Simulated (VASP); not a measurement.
The system is MgPt.

```
CELL_PARAMETERS angstrom
3.20530 0.00000 0.00000
-1.60265 2.77587 0.00000
0.00000 0.00000 3.19730
ATOMIC_POSITIONS crystal
Mg 0.66667 0.33333 0.00000
Pt 0.00000 0.00000 0.50000
```

The cell was built by a generator and needn't be a form met in nature.

```yaml
Program: VASP 6.6.1
Task: relaxation of cell and atoms
Functional: PBE
Potentials_or_basis: VASP PAW PBE potentials, release 64 (Mg, Pt)
Cutoff: 600 eV
k_mesh: 10 × 10 × 8
Occupations: methfessel-paxton, width 0.2 eV
Spin: no spin polarisation
```

At the start: pressure 38.1 GPa; volume 14.22 Å³/atom.

Where does the relaxation end?

Over 15 steps the energy falls by 529.2 meV/atom and the volume is 16.39 Å³/atom (+15.2 %); space group P-6m2 (No. 187, to 0.05 Å).

The path:
```
step  energy change (eV)  largest force (eV/Å)  pressure (GPa)  volume (Å³)
   1              0.0000                0.0000           38.09        28.45
   2             -0.3243                0.0000          -12.49        44.72
   3             -0.7455                0.0000           -0.67        36.19
   4             -0.7458                0.0000           -0.28        36.02
   5             -0.7559                0.0000           -0.42        35.91
   6             -0.8069                0.0000           -1.06        35.53
   7             -0.9335                0.0000           -1.63        34.61
   8             -1.0441                0.0000            1.83        32.17
   9             -1.0509                0.0000           -0.57        33.09
  10             -1.0585                0.0000            0.20        32.72
  11             -1.0581                0.0000            0.42        32.63
  12             -1.0526                0.0000           -2.46        33.50
  13             -1.0584                0.0000           -0.16        32.79
  14             -1.0579                0.0000            0.27        32.73
  15             -1.0585                0.0000           -0.02        32.77
```

Final structure:
```yaml
crystal:
  lattice:
    - [2.98642, 0.00000, 0.00000]
    - [-1.49321, 2.58631, 0.00000]
    - [0.00000, 0.00000, 4.24298]
  atoms:
    - { symbol: Mg, position: [0.66667, 0.33333, 0.00000] }
    - { symbol: Pt, position: [0.00000, 0.00000, 0.50000] }
```

Caveat: the volume moved by over 15 % at a fixed basis, so the end points are rough.

Run time: the PBE cell relaxation behind this (2 atoms in its input) took 3.6 min of wall time on one MPI rank of Intel Xeon Platinum 8559C (Emerald Rapids). The command was `mpirun -np 1 vasp_std > vasp.out`. The host was shared with other jobs.
